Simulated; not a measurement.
# Sn2GeO3 (P2_1/m) at 3 levels of theory

One geometry, relaxed with PBE; plane waves with PAW potentials, scalar-relativistic. No spin polarisation. Gaps are the least over mesh and band path; pressure is positive in compression.

```
Sn Ge O
1.0
     4.24805    0.00000    0.00043
     0.00000   10.25204    0.00000
    -0.08225    0.00000    5.06206
Sn Ge O
4 2 6
Direct
  0.75980 0.92014 0.76482
  0.75980 0.57986 0.76482
  0.24020 0.42014 0.23518
  0.24020 0.07986 0.23518
  0.67999 0.25000 0.81264
  0.32001 0.75000 0.18736
  0.27080 0.25000 0.97579
  0.24737 0.91023 0.96481
  0.24737 0.58977 0.96481
  0.75263 0.41023 0.03519
  0.75263 0.08977 0.03519
  0.72920 0.75000 0.02421
```

```tsv
level	cutoff (eV)	k mesh	gap (eV)	pressure (GPa)
PBE	420	6×4×6	0.91	0.0
r2SCAN	500	6×4×6	1.17	-3.9
LDA	420	6×4×6	0.89	-6.3
```

The cell holds layers, chains or molecules and no dispersion correction was added, so their binding is poorly described.

It was reached by relaxing an invented guess, and it needn't be the stable form of this composition.

Timing: 4 of the runs behind this (inputs of 12 atoms) needed 5 to 9.4 min of wall time each, on one thread of Arm Neoverse V2. For example: PBE single point, 5 min; r2SCAN single point, 9.4 min. Each time covers all that its run computed. The hosts were shared, so the times are rough. The program was a development build.
